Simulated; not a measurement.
This guess for TiPd is about to be relaxed.

```xyz
2
Lattice="2.8346 0.0000 0.0000 -1.4173 2.4549 0.0000 0.0000 0.0000 4.6540" Properties=species:S:1:pos:R:3 pbc="T T T"
Ti    0.0000    1.6366    2.3270
Pd    0.0000    0.0000    0.0000
```

Computed with an electronic-structure code, DFT PBE, scalar-relativistic, plane waves, PAW. Cutoff 420 eV, Gaussian smearing, Γ-centred meshes. Cell and atoms relax first on a coarse mesh and then on a finer one. In between, the cell is made exact in the group found at 0.06 Å. In metals the finer mesh still leaves noise of several meV/atom or more. The steps can't lower the symmetry of their start. No spin polarisation in the relaxation; trial moments died out in a coarse test.

A guess keeps its type if space group and coordination stay and the shape of the cell changes little (axis ratios within about 15 %, angles within 6°); the volume may change.

Question: Does this structure survive the relaxation?

Answer: It keeps its type. The symmetry stays P-6m2 (No. 187). The volume per atom shrinks by 1.8 %, from 16.2 to 15.9 Å³. The shortest distance goes from 2.83 Å (Pd–Pd and Ti–Ti) to 2.75 Å (Ti–Pd). The ratio c/a of the conventional cell changes by a factor of 0.92. Counting neighbours within 15 % of an atom's shortest distance, the start has Pd 12, Ti 12 and the end Pd 12, Ti 12.

The zero of energy is the elements' standard structures at the same level; no fitted shifts are applied.

Question: At what energy does it end?

Answer: −0.35 eV/atom. Whether it is stable depends on the other phases of the system, which aren't compared here.

The last run used a 24×24×12 mesh (in the run's order of axes) for its 2-atom cell and Gaussian smearing of 0.10 eV. A later test with randomly moved atoms came back to the same energy, though modes that don't fit the test's cell weren't probed.

Wall times with 2 atoms in the input, where recorded: PBE single point (2 runs), 2.5 to 13 s each; PBE cell relaxation (2 runs), 14 s to 4.3 min each. They ran on one thread of Arm Neoverse N1. Launch command: `dft run input.yaml --threads 1 --pin off --max-ram 2560MiB --backend cpu --events-out ev --progress --plain --runs-dir out`. The times give a sense of scale, and aren't a controlled comparison. The hosts were shared with other jobs. The program was a development build.
